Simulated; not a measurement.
Below is a relaxed structure of ScAl₃N₄. The cell was found from a structure generator's guess, not taken from experiment.

The calculation used DFT PBE, scalar-relativistic, plane waves, PAW. Cutoff 420 eV, Γ-centred mesh, Gaussian smearing, no spin polarisation.

```cif
data_structure
_symmetry_space_group_name_H-M 'P 1'
_symmetry_Int_Tables_number 1
_cell_length_a 3.1936
_cell_length_b 3.1936
_cell_length_c 9.0883
_cell_angle_alpha 90.000
_cell_angle_beta 90.000
_cell_angle_gamma 90.000
_cell_volume 92.69
loop_
_atom_site_label
_atom_site_type_symbol
_atom_site_fract_x
_atom_site_fract_y
_atom_site_fract_z
_atom_site_occupancy
Sc1 Sc 0.00000 0.00000 0.50000 1
Al1 Al 0.00000 0.00000 0.00000 1
Al2 Al 0.50000 0.50000 0.23566 1
Al3 Al 0.50000 0.50000 0.76434 1
N1 N 0.50000 0.00000 0.11745 1
N2 N 0.00000 0.50000 0.35432 1
N3 N 0.50000 0.00000 0.64568 1
N4 N 0.00000 0.50000 0.88255 1
```

Formation energies are uncorrected and refer to the elements' standard structures at the same level (N₂ as a molecule).

(1) What space group does it have?

(2) How far does it lie from the elements in energy?

(3) Is it a metal?

## Answers

(1) P-4m2 (No. 115), with Sc and Al ordered on zinc blende sites. Conventional cell: a = 3.194 Å, c = 9.088 Å. Sc is surrounded by 4 N at 2.07 Å; around Al on a site of symmetry -4m2 lie 4 N at 1.92 Å; around Al on a site of symmetry 2mm lie 4 N at 1.92–1.93 Å; N on its first site is surrounded by 4 Al at 1.92 Å; 1 more site not described.

(2) −1.347 eV/atom. A negative formation energy is needed for stability but isn't enough: competing phases decide.

(3) No, the gap on the 8×8×4 mesh is 2.62 eV.

The last run used an 8×8×4 mesh (in the run's order of axes) for its 8-atom cell and Gaussian smearing of 0.02 eV. Kohn–Sham gaps at this level usually fall short of measured ones. A structure relaxed within its symmetry needn't be a true minimum.

Wall times with 8 atoms in the input, where recorded: PBE single point, 2.6 s; PBE cell relaxation (2 runs), 17 to 20 s each. They ran on one thread of Intel Xeon 6975P-C (Granite Rapids). Launch command: `dft run input.yaml --threads 1 --pin off --max-ram 2560MiB --backend cpu --events-out ev --progress --plain --runs-dir out`. This isn't a like-for-like benchmark. The hosts were shared, so the times are rough. The program was a development build.
